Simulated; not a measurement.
## LaCuGe: settings compared

input.yaml:

```yaml
crystal:
  lattice:
    - [2.170276, 3.759027, 0.0]
    - [-2.170276, 3.759027, 0.0]
    - [0.0, 0.0, 7.980219]
  atoms:
    - { symbol: Ge, position: [0.3333, 0.3334, 0.25] }
    - { symbol: Ge, position: [0.6666, 0.6667, 0.75] }
    - { symbol: La, position: [0.0, 0.0, 0.0] }
    - { symbol: La, position: [0.0, 0.0, 0.5] }
    - { symbol: Cu, position: [0.3333, 0.3334, 0.75] }
    - { symbol: Cu, position: [0.6666, 0.6667, 0.25] }
  symmetry: { tolerance: 0.0003 }
kpoints:
  mp_grid: { grid: [5, 5, 3], shift: [0, 0, 0] }
magnetization:
  spin_polarized: false
scf:
  occupations: { method: gaussian, width: 0.075 }
hamiltonian:
  pseudopotentials: { kind: paw }
  xc: pbe
basis:
  ecutwfc: 420
output:
  forces: true
  stress: true
  eigenvalues: true
```

Run with:

```bash
dft run input.yaml --threads 1 --pin off --max-ram 2560MiB --backend cpu --events-out ev --progress --plain --runs-dir out
```

Origin of the cell: a known structure type with other elements, at an estimated volume, so it need not be a known compound.

Output of this run (shortened):

```
SCF iter   1: F=—  HF=-34344.499547 eV  Δρ=2.99e-3  dr2=1.33e-2
SCF iter   2: F=—  HF=-34344.499124 eV  Δρ=1.22e-3  dr2=1.82e-3  defer=3
SCF iter   3: F=—  HF=-34344.498798 eV  Δρ=6.92e-4  dr2=9.02e-4  defer=3
SCF iter   4: F=—  HF=-34344.498701 eV  Δρ=1.85e-4  dr2=4.51e-5  defer=3
SCF iter   5: F=—  HF=-34344.498684 eV  Δρ=7.02e-5  dr2=5.34e-6  defer=3
SCF iter   6: F=—  HF=-34344.498682 eV  Δρ=2.25e-5  dr2=5.09e-7  defer=3
SCF iter   7: F=-34344.498682 eV  HF=-34344.498682 eV  Δρ=8.05e-6  dr2=6.59e-8
SCF 1 converged in 7 iterations: F = -34344.498682 eV  dr2 = 6.59e-8
SCF converged after 7 iterations
Free energy (F): -34344.498682 eV
Harris-Foulkes:  -34344.498682 eV  (|F-HF|=1.08e-8)
Internal energy: -34344.495701 eV  (E = F + TS)
E sigma→0 (E₀):  -34344.497192 eV
Entropy (-TS):   -0.002981 eV (-0.497 meV/atom)
Fermi energy:    12.335825 eV
--- Per-component energies (eV) ---
  E_band       = -1125.403301
  E_kinetic    = 1208.711775
  E_local      = -16215.114422  (includes V_loc(G=0)·N_el)
  E_nonlocal   = 1806.259106
  E_hartree    = 7194.534285
  E_xc         = -610.108657
  E_vxc        = -657.053188  (∫ρ·V_xc dr)
  E_paw        = -18198.512494  (= ΣΔE_a)
  E_vpaw       = -1657.267653  (= ΣTr[D̂ρ^β])
  E_aug_tail   = 0.001125  (compensation charges beyond the density's cutoff)
  E_ewald      = -9530.266418
  E_smearing   = -0.002981  (= −TS)
  Σ components = -34344.498682   (vs F -34344.498682, Δ=0.00e0)
--- Forces (eV/Å), atoms counted from 1 ---
  atom   1  Ge    -0.000000     0.000000     0.000000
  atom   2  Ge    -0.000000    -0.000000     0.000000
  atom   3  La    -0.000000    -0.000000     0.000000
  atom   4  La     0.000000    -0.000000     0.000000
  atom   5  Cu    -0.000000     0.000000     0.000000
  atom   6  Cu     0.000000    -0.000000     0.000000
  max |Σ_I F_I| component: 3.70e-17 eV/Å
--- Stress (GPa, compression-positive) ---
        1.122972       0.000000       0.000000
       -0.000000       1.122972       0.000000
        0.000000       0.000000       2.474557
  P = ⅓ Tr σ = 1.5735 GPa (15.735 kbar)
```

The same input was run again with these changes:

1. `scf.lower_state_search` default → "off"; `basis.ecutwfc` 420 → "44.1 Ry"
2. `scf.eigensolver.kind` default → davidson
3. `scf.initial_density.chi_scale` default → 0.1
4. `scf.algorithm` default → density_mixing; `hamiltonian.xc` pbe → r2scan; `scf.convergence.dr2_threshold` default → 1.0e-08

```
 run        end  SCF iterations  P (GPa)  max force component (eV/Å)  moment (μB)  ΔE(σ→0) (meV/atom)
base  converged               7     1.57                       0.000            –                   0
   1  converged               7     1.57                       0.000            –               -1.46
   2  converged               8     1.57                       0.000            –                0.00
   3  converged              15     1.57                       0.000            –                0.00
   4  converged              10     0.76                       0.000            –                   –
```

Energies are compared only where functional, datasets, charge and starting cell are the same.

Caveats of the base run: no moments, though an odd count or open d shells may carry them; no spin-orbit coupling, though heavy elements are present; the k mesh is coarse if the cell is a metal.

Run 4: the cutoff lies below the datasets' advice.

The base run took 5.4 s on 1 thread of Arm Neoverse V1, with other jobs on the host, peak memory 0.43 GiB, from the program's own first density.
